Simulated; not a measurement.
The calculation used DFT PBE, scalar-relativistic, plane waves, PAW. All cells share a 420 eV cutoff and Γ-centred k meshes spaced about 0.3 Å⁻¹ or finer (0.25 for metals, 2π included). No spin polarisation.

Relaxed structures of Ta4Ge, with energies over the first row. Coordination counts Ta atoms around Ge (those within 1.25 times the shortest such distance or 1.15 times the sum of covalent radii; a plus sign parts nearer from farther groups).

```json
{"#": "1", "form": "I4/m", "sites": "Ta 8h; Ge 2a", "V (Å³/atom)": "17.9", "coordination": "Ge 8+4", "ΔE (meV/atom)": "0"}
{"#": "2", "form": "R-3m", "sites": "Ta 6c, 6c; Ge 3a", "V (Å³/atom)": "17.8", "coordination": "Ge 8+6", "ΔE (meV/atom)": "90"}
```

A further structure, relaxed alike:

```cif
data_structure
_symmetry_space_group_name_H-M 'P 1'
_symmetry_Int_Tables_number 1
_cell_length_a 7.9465
_cell_length_b 7.9465
_cell_length_c 7.9465
_cell_angle_alpha 155.259
_cell_angle_beta 155.259
_cell_angle_gamma 35.273
_cell_volume 87.79
loop_
_atom_site_label
_atom_site_type_symbol
_atom_site_fract_x
_atom_site_fract_y
_atom_site_fract_z
_atom_site_occupancy
Ta1 Ta 0.19642 0.19642 0.00000 1
Ta2 Ta 0.80358 0.80358 0.00000 1
Ta3 Ta 0.40599 0.40599 0.00000 1
Ta4 Ta 0.59401 0.59401 0.00000 1
Ge1 Ge 0.00000 0.00000 0.00000 1
```

Task: Where does it fall in the ranking, and at what energy?

Result: It is the lowest, 86 meV/atom below row 1, with space group I4/mmm (No. 139) and 17.6 Å³/atom. Counting Ta atoms around Ge, this cell has Ge 10 and row 1 has Ge 8+4. Around Ta on its first site lie 8 Ta at 2.86–2.90 Å, 1 Ge at 2.98 Å, 1 Ta at 3.17 Å and 4 Ta at 3.40 Å; Ta on its second site has 4 Ge at 2.80 Å, 5 Ta at 2.85–2.86 Å, 1 Ta at 3.17 Å and 4 Ta at 3.40 Å; Ge is surrounded by 8 Ta at 2.80 Å, 2 Ta at 2.98 Å and 4 Ge at 3.40 Å.

These runs have no spin–orbit coupling, which can matter for Ta. Cells relaxed within their symmetry can be saddle points. Some candidate types were left out of the draw beforehand, so a known form may be missing.

Wall times, where recorded: PBE cell relaxation (3 runs, 5 atoms), 3.4 to 6.8 min each on one thread; PBE phonon run, 19 min on 3 threads. They ran on AMD EPYC 7R43 (Zen 3). Launch command of the longest: `dft run input.yaml --threads 3 --pin off --max-ram 7680MiB --backend cpu --events-out ev --progress --plain --runs-dir out`. The times give a sense of scale, and aren't a controlled comparison. The hosts were shared with other jobs. The program was a development build.
